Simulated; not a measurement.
# NiTe2: a single-point run

The task is a single-point run on NiTe2. The structure is shown as the input types it. The cell is built on a prototype (3R-MoS2 type) and needn't be the phase found in nature.

Program: an electronic-structure code. Level of theory: density functional or hybrid calculation with the settings of its input, plane waves (as first typed). These are calculated values, not measurements.

1 further run of the same task is left out (it didn't finish).

### 1 The starting structure

It takes space group R3m (No. 160, trigonal). Conventional cell: a = 3.716 Å, b = 3.716 Å, c = 17.971 Å, α = 90.00°, β = 90.00°, γ = 120.00°. Around Ni (site symmetry 3m) lie 6 Te at 2.58 to 2.59 Å. Te (site symmetry 3m) has 3 Ni at 2.59 Å and 1 Te at 2.89 Å as nearest neighbours. Te (site symmetry 3m) is surrounded by 3 Ni at 2.58 Å and 1 Te at 2.89 Å.

Coordinates:

```xyz
3
Lattice="1.8579 1.0726 5.9905 -1.8579 1.0726 5.9905 0.0000 -2.1453 5.9905" Properties=species:S:1:pos:R:3 pbc="T T T"
Ni    0.0000    0.0000   -0.0071
Te    0.0000    0.0000    7.4380
Te    0.0000    0.0000    4.5500
```

### 2 The calculation

The input, input.yaml:

```yaml
crystal:
  lattice:
    - [1.8578570554, 1.072634271, 5.9904777872]
    - [-1.8578570554, 1.072634271, 5.9904777872]
    - [0.0, -2.1452685421, 5.9904777872]
  atoms:
    - { symbol: Ni, position: [-0.0003927541, -0.0003927541, -0.0003927541] }
    - { symbol: Te, position: [0.4138772176, 0.4138772176, 0.4138772176] }
    - { symbol: Te, position: [0.2531822031, 0.2531822031, 0.2531822031] }
kpoints:
  mp_grid: { grid: [6, 6, 6] }
hamiltonian:
  xc: pbe
scf:
  occupations: { method: fermi_dirac, width: 0.02 }
  n_extra_bands: 4
  max_iter: 88
output:
  forces: true
  stress: true
  eigenvalues: true
basis:
  ecutwfc: 160
```

Launch:

```bash
$ dft run input.yaml --threads 4 --pin off --max-ram 3686MiB --backend cpu --events-out ev --progress --plain --runs-dir out
```

The program printed:

```text
Warning: basis.ecutwfc = 160 eV is below the records' recommended 420 eV, and the density's cutoff is lower with it unless basis.ecutrho_ratio is high enough to keep the records' density cutoff: compare with a run at a higher cutoff
Warning: RAYON_NUM_THREADS=4 ignored (pool sized by the plan → 4); use --threads N
basis.fft_grid_basis auto: the FFT boxes are laid along the combinations [[1, 0, -1], [0, 1, -1], [0, 0, 1]] of the cell's own vectors, 3.716, 3.716 and 6.363 Å long. The dense box has 16×16×27 points. Along the cell's own vectors, as sized, it would have 27×27×27, 2.85 times as many. Of the 6 symmetry operations that the crystal satisfies within crystal.symmetry.tolerance (time reversal apart; of a slab, those that keep its plane) the dense box along the cell's own vectors carries 6, and the one as laid loses 4 of those. basis.fft_grid_basis: typed keeps the cell's own vectors: state it where this run's energies or levels are differenced outside the engine with another run's, or held beside a run that keeps those vectors.
scf.n_extra_bands = 4 over 25 filled bands (N_el = 50.0): the run solves 29 bands
Engine: dft, x86_64-unknown-linux-gnu
Pseudopotentials: kind: paw
Pseudopotential: Ni, paw, valence charge 18, recommended cutoff 420 eV (normal), Ni.paw
Pseudopotential: Te, paw, valence charge 16, recommended cutoff 420 eV (normal), Te.paw
Functional definition: PBE
  parameter kappa = 0.804
  parameter beta = 0.06672455060314922
  exchange = pbe_x(kappa = kappa, mu = beta*pi^2/3)
  correlation = pbe_c(beta = beta)
Crystal: 3 atoms, lattice volume = 71.627 Å³
Basis set: ecut = 160 eV, 337 PW (Γ), FFT grids on a1−a3, a2−a3, a3, exchange–correlation on 32×32×54 points (8 copies of the dense FFT grid, shifted against one another)
Bands: 29, of which v1, the nominal top of the filled ones, is band 25 counted from 1 (24 counted from 0)
Symmetry: 6 space group operations
Space group: R3m (ITA 160), of the structure as read, at distance tolerance 4.2e-5 Å
k-points: 32 of 216 (time reversal used)
Non-local potential: Ni, projectors of the file, l = 0: 3, l = 1: 2, l = 2: 3, l = 3: 1
Non-local potential: Te, projectors of the file, l = 0: 2, l = 1: 2, l = 2: 2, l = 3: 2
PAW form: soft (Blöchl's): semilocal exchange-correlation on the pseudo side does not see the compensation charge
PAW one-centre angular grid: Ni, 590 points (default); XC on 64 Gauss nodes
PAW one-centre angular grid: Te, 590 points (default); XC on 64 Gauss nodes
Initial density: superposition of atomic densities (neutral atoms: chi_scale 0, normalization atom), corrected by the library's trained network
Initial wavefunctions: pseudopotential atomic-orbital guess
Functional: x = pbe(κ = 0.804, μ = 0.2195149727645171), c = pbe(β = 0.06672455060314922)
SCF iter   1: F=—  HF=-19692.424787 eV  |F-HF|=—  |Δ(HF+E_count)|=         —  Δρ=4.94e-1  dr2=1.10e2  ethr=1.77e-3  ⟨swp⟩=5.6  Hψ=3324  notcnv=0
preconditioner: auto → LDOS  [metal: Δε(μ)=0.010 eV  Ē_g=7.503 eV  σ=0.020 eV  W_gap=0.13  n_scr=22 (ndim 8)  ℏωp=20.6 eV  f_vac=0.053  D(μ)=5.57/eV (n_scr^D=60)  β→1.0]
SCF iter   2: F=—  HF=-19680.509061 eV  |F-HF|=—  |Δ(HF+E_count)|=    1.19e1  Δρ=3.88e-1  dr2=4.84e1  ethr=1.77e-3  ⟨swp⟩=3.4  Hψ=2609  notcnv=0
SCF iter   3: F=—  HF=-19665.352207 eV  |F-HF|=—  |Δ(HF+E_count)|=    1.52e1  Δρ=1.01e-1  dr2=6.18e0  ethr=1.77e-3  ⟨swp⟩=3.3  Hψ=2542  notcnv=0  defer=4
SCF iter   4: F=—  HF=-19665.060588 eV  |F-HF|=—  |Δ(HF+E_count)|=   2.92e-1  Δρ=4.77e-2  dr2=1.64e0  ethr=1.77e-3  ⟨swp⟩=2.9  Hψ=1962  notcnv=0  defer=5
SCF iter   5: F=—  HF=-19664.893935 eV  |F-HF|=—  |Δ(HF+E_count)|=   1.67e-1  Δρ=1.80e-2  dr2=4.04e-1  ethr=1.77e-3  ⟨swp⟩=2.4  Hψ=1614  notcnv=0  defer=6
SCF iter   6: F=—  HF=-19664.848051 eV  |F-HF|=—  |Δ(HF+E_count)|=   4.59e-2  Δρ=1.14e-2  dr2=9.86e-2  ethr=8.08e-4  ⟨swp⟩=2.2  Hψ=1411  notcnv=0  defer=6
SCF iter   7: F=—  HF=-19664.838989 eV  |F-HF|=—  |Δ(HF+E_count)|=   9.06e-3  Δρ=1.90e-3  dr2=2.50e-3  ethr=1.97e-4  ⟨swp⟩=2.1  Hψ=1057  notcnv=0  defer=6
SCF iter   8: F=—  HF=-19664.838873 eV  |F-HF|=—  |Δ(HF+E_count)|=   1.16e-4  Δρ=1.92e-4  dr2=3.23e-5  ethr=5.00e-6  ⟨swp⟩=1.4  Hψ=1103  notcnv=0  defer=6
SCF iter   9: F=—  HF=-19664.837516 eV  |F-HF|=—  |Δ(HF+E_count)|=   1.36e-3  Δρ=1.03e-4  dr2=1.06e-5  ethr=6.47e-8  ⟨swp⟩=2.0  Hψ=1264  notcnv=0  defer=6
SCF iter  10: F=—  HF=-19664.837515 eV  |F-HF|=—  |Δ(HF+E_count)|=   8.58e-7  Δρ=1.38e-5  dr2=1.95e-7  ethr=2.12e-8  ⟨swp⟩=1.5  Hψ=1030  notcnv=0  defer=6
SCF iter  11: F=-19664.837515 eV  HF=-19664.837515 eV  |F-HF|=2.56e-8  |Δ(HF+E_count)|=   3.19e-9  Δρ=6.08e-6  dr2=3.77e-8  ethr=2.00e-10  ⟨swp⟩=4.7  Hψ=2826  notcnv=0
SCF 1 converged in 11 iterations: F = -19664.837515 eV  dr2 = 3.77e-8
SCF converged after 11 iterations
Free energy (F): -19664.837515 eV
Harris-Foulkes:  -19664.837515 eV  (|F-HF|=2.56e-8)
Internal energy: -19664.834175 eV  (E = F + TS)
E sigma→0 (E₀):  -19664.835845 eV
Entropy (-TS):   -0.003340 eV (-1.113 meV/atom)
Fermi energy:    11.079703 eV
--- Per-component energies (eV) ---
  E_band       = -995.137486
  E_kinetic    = 890.914459
  E_local      = -7582.856272  (includes V_loc(G=0)·N_el)
  E_nonlocal   = 45.123729
  E_hartree    = 3740.348600
  E_xc         = -374.707044
  E_vxc        = -369.261818  (∫ρ·V_xc dr)
  E_paw        = -10988.249596  (= ΣΔE_a)
  E_vpaw       = -1459.668855  (= ΣTr[D̂ρ^β])
  E_aug_tail   = -0.097488  (compensation charges beyond the density's cutoff)
  E_ewald      = -5395.310562
  E_smearing   = -0.003340  (= −TS)
  E_closure    = 0.000000  (closes the sum)
  Σ components = -19664.837515   (vs F -19664.837515, Δ=0.00e0)
--- Forces (eV/Å), atoms counted from 1 ---
  atom   1  Ni     0.00000000    -0.00000000     0.45589796
  atom   2  Te     0.00000000    -0.00000000     2.40231009
  atom   3  Te    -0.00000000     0.00000000    -2.85832576
  max |Σ_I F_I| component: 1.18e-4 eV/Å
--- Stress (GPa, compression-positive) ---
       20.401689      -0.000000       0.000000
       -0.000000      20.401689      -0.000000
        0.000000      -0.000000      29.640089
  P = ⅓ Tr σ = 23.4812 GPa (234.812 kbar)
--- Band table (eV; the first three rows and the last of 32) ---
  k-point 0: bands = ["-100.3001", "-58.2447", "-57.5880", "-57.5880", "-30.6898", "-30.6172", "-30.6172", "-30.4832", "-30.4832", "-29.8136", "-29.8136", "-29.7025", "-29.4985", "-29.4985", "-3.1912", "-0.8278", "4.9227", "7.2799", "7.2799", "8.0150", "8.0150", "8.4016", "11.7799", "11.7799", "12.3157", "12.3157", "12.8565", "15.3885", "18.0923"]
  k-point 1: bands = ["-100.1421", "-57.9707", "-57.3273", "-57.1565", "-30.6333", "-30.5024", "-30.2433", "-29.9148", "-29.7386", "-29.5880", "-29.4734", "-29.3320", "-28.8523", "-28.8047", "-2.9253", "-0.6421", "5.2657", "7.6824", "7.9043", "8.0484", "8.4285", "8.5455", "10.5496", "10.8975", "11.4931", "12.1438", "13.1995", "16.5528", "17.9578"]
  k-point 2: bands = ["-100.1370", "-57.7560", "-57.4685", "-57.4552", "-30.7654", "-30.7257", "-30.3436", "-30.0013", "-29.6495", "-29.4317", "-29.3708", "-29.2233", "-29.1535", "-29.0600", "-2.2984", "-0.2475", "5.8874", "6.3297", "7.5925", "7.6605", "8.2234", "8.6094", "9.3709", "9.6188", "10.4267", "11.5476", "13.0393", "15.6904", "16.2175"]
  k-point 31: bands = ["-100.1303", "-57.4303", "-57.4303", "-57.4093", "-30.1935", "-30.1935", "-29.7176", "-29.4630", "-29.4630", "-29.4021", "-29.4021", "-29.3813", "-29.2753", "-29.2753", "-2.8305", "-1.5649", "6.9619", "8.0082", "8.0082", "8.7274", "8.7274", "9.3379", "9.8260", "11.6989", "11.6989", "12.6182", "12.6182", "15.5220", "18.4639"]
```

It took 1.6 s on 4 threads of an x86-64 CPU, shared host; peak memory 0.33 GiB.

### 3 Can this be trusted?

This run ends as converged, with warnings (cutoff below recommended). It gives a pressure of 23 GPa and a largest force of 2.9 eV/Å, which is large; a structure far from rest gives such values too, whatever the setting.

Look at the input: basis.ecutwfc is 160. With so few plane waves the basis is incomplete by a wide margin. The potentials' recommended cutoff is 420 eV.

To check: delete basis.ecutwfc (the default then holds).

### 4 A check with that setting changed

Besides the cure, the input differs in scf.max_iter.

Changes to input.yaml since step 2:

```diff
@@ -16,3 +16,2 @@
   n_extra_bands: 4
-  max_iter: 88
 output:
@@ -21,3 +20 @@
   eigenvalues: true
-basis:
-  ecutwfc: 160
```

Launch:

```bash
$ dft run input.yaml --threads 4 --pin off --max-ram 3686MiB --backend cpu --events-out ev --progress --plain --runs-dir out
```

From the output:

```text
[...]
Basis set: ecut = 420 eV, 1437 PW (Γ), FFT grids on a1−a3, a2−a3, a3, exchange–correlation on 50×50×90 points (8 copies of the dense FFT grid, shifted against one another)
[...]
k-points: 32 of 216 (time reversal used)
[...]
SCF iter   1: F=—  HF=-19799.912044 eV  |F-HF|=—  |Δ(HF+E_count)|=         —  Δρ=5.70e-3  dr2=1.81e-2  ethr=1.77e-3  ⟨swp⟩=6.7  Hψ=4066  notcnv=0
preconditioner: auto → LDOS  [metal: Δε(μ)=0.029 eV  Ē_g=7.360 eV  σ=0.020 eV  W_gap=0.34  n_scr=22 (ndim 8)  ℏωp=20.6 eV  f_vac=0.022  D(μ)=3.00/eV (n_scr^D=28)  β→1.0]
SCF iter   2: F=—  HF=-19799.913366 eV  |F-HF|=—  |Δ(HF+E_count)|=   1.32e-3  Δρ=3.04e-3  dr2=7.28e-3  ethr=3.62e-5  ⟨swp⟩=3.3  Hψ=1920  notcnv=0  defer=5
[...]
SCF iter   7: F=—  HF=-19799.911469 eV  |F-HF|=—  |Δ(HF+E_count)|=   5.05e-7  Δρ=1.71e-5  dr2=2.72e-7  ethr=4.79e-9  ⟨swp⟩=2.1  Hψ=1179  notcnv=0  defer=5
SCF iter   8: F=-19799.911469 eV  HF=-19799.911469 eV  |F-HF|=1.92e-8  |Δ(HF+E_count)|=   1.08e-8  Δρ=6.43e-6  dr2=2.37e-8  ethr=2.00e-10  ⟨swp⟩=6.0  Hψ=3829  notcnv=0
[...]
SCF converged after 8 iterations
Free energy (F): -19799.911469 eV
[...]
E sigma→0 (E₀):  -19799.909538 eV
[...]
Fermi energy:    11.755374 eV
[...]
  P = ⅓ Tr σ = 2.3931 GPa (23.931 kbar)
[...]
```

Run time: 4.1 s. Hardware: 4 threads of an x86-64 CPU, shared host; peak memory 0.4 GiB.

| run | ending | energy change | pressure (GPa) | gap (eV) | force (eV/Å) | cycles | time |
| --- | --- | --- | --- | --- | --- | --- | --- |
| first try | converged | +45.02 eV/atom | 23.5 | 0.00 | 2.86 | 11 | 1.6 s |
| second try | converged | 0 | 2.4 | 0.00 | 0.44 | 8 | 4.1 s |

### 5 Summary of results

| quantity | value |
| --- | --- |
| first try | converged, 11 SCF cycles |
| fault in the input | cutoff far too low |
| second try | converged, 8 SCF cycles |
| energy (zero set by the potentials) | -19799.9115 eV |
| pressure | 2.39 GPa |
| gap on the mesh | none (metal on this mesh) |
| largest force | 0.445 eV/Å |

Both runs converge, but the first lies +45.02 eV/atom from the second; on mending, the pressure goes from 23.5 to 2.4 GPa, the largest force goes from 2.86 to 0.44 eV/Å. The second, on usual settings, is the one to trust of the two, though its own convergence isn't tested here. The largest force in the second run is 0.445 eV/Å, so the atoms are not at their relaxed places. The reference has no spin polarisation; with Ni present, a magnetic state may lie lower.
